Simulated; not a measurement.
## Relaxing cobalt (diamond)

Theory: DFT, PBE, plane waves (420 eV) with PAW, scalar-relativistic.

k-point mesh 11×11×11, Fermi-Dirac smearing 0.05 eV, starting moments 1.70 ×2 μB. Cell and atoms relax.

Starting structure:

```
Co
1.0
     0.00000    2.46343    2.46343
     2.46343    0.00000    2.46343
     2.46343    2.46343    0.00000
Co
2
Direct
  0.12500 0.12500 0.12500
  0.87500 0.87500 0.87500
```

Problem. What cell does the relaxation end in?

Solution. Fd-3m (spin ignored) with a = 5.078 Å; 16.37 Å³ per atom against 14.95 at the start (9.5 %).

Problem. How much energy does the relaxation gain?

Solution. 46.0 meV per atom.

Path of the relaxation (the plane waves are chosen anew near the end, which can shift the energy a little):

```csv
step,E − E(final) (meV/atom),V (Å³/atom),P (GPa),max force (eV/Å)
0,46.05,14.949,11.13,0.000
1,10.48,15.691,4.66,0.000
2,2.13,16.272,0.36,0.000
3,2.12,16.322,0.02,0.000
4,0.03,16.322,0.30,0.000
5,0.03,16.366,0.02,0.000
6,0.00,16.366,0.02,0.000
```

Problem. Which magnetic state does it end in?

Solution. ferromagnetic, net 1.72 μB per atom; moments 1.74 ×2 μB.

Time and hardware: the PBE relaxation behind this (2 atoms in its input) needed 63 s of wall time on one thread of Intel Xeon Platinum 8259CL (Skylake/Cascade Lake). Command: `dft run input.yaml --threads 1 --pin off --max-ram 3584MiB --backend cpu --events-out ev --progress --plain --runs-dir out`. The host was shared, so the time is rough. The program was a development build.
